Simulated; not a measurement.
# Zr₂S: stable or not

The structure comes from a generated guess, relaxed at this level; another structure or a mixture of phases may lie lower.

All numbers below come from DFT PBE, scalar-relativistic, plane waves, PAW. Cutoff 420 eV, Γ-centred 18×18×8 mesh (3-atom cell), Gaussian smearing of 0.10 eV, no spin polarisation.

```
CELL_PARAMETERS angstrom
3.54814 0.00000 0.00000
-1.77407 3.07278 0.00000
0.00000 0.00000 5.59907
ATOMIC_POSITIONS crystal
Zr 0.33333 0.66667 0.27666
Zr 0.66667 0.33333 0.72334
S 0.00000 0.00000 0.00000
```

Energies over the elements count from the elements' standard structures at the same level, with no fitted energy shifts.

Question: These tests were run: energy against the elements; phonons on a 2×2×1 q mesh; elastic tensor. What do they show?

Answer:

```json
{"test": "energy against the elements", "result": "−1.10 eV/atom"}
{"test": "phonons on a 2×2×1 q mesh", "result": "no imaginary mode on the mesh, but the interpolation dips to 12i cm⁻¹ between its points"}
{"test": "elastic tensor", "result": "least eigenvalue 23 GPa"}
```

It fails none of these tests outright. Whether a mixture of other phases lies lower isn't tested here. Undecided within the accuracy: phonons on a 2×2×1 q mesh.

The reference form of S is held partly by dispersion forces, which this level lacks. The run for the phonons used an 18×18×8 k mesh and Fermi–Dirac smearing of 0.15 eV. The run for the elastic tensor used an 18×18×8 k mesh and Fermi–Dirac smearing of 0.15 eV.

Wall times, where recorded: PBE single point (2 runs, 3 atoms), 1.6 to 6.3 s each; PBE cell relaxation (2 runs, 3 atoms), 12 s to 1.9 min each; PBE elastic-constant run (3 atoms), 17 min; PBE phonon run, 27 min. They ran on one thread of Arm Neoverse V2. Each time covers all that its run computed. The hosts were shared with other jobs. The program was a development build.
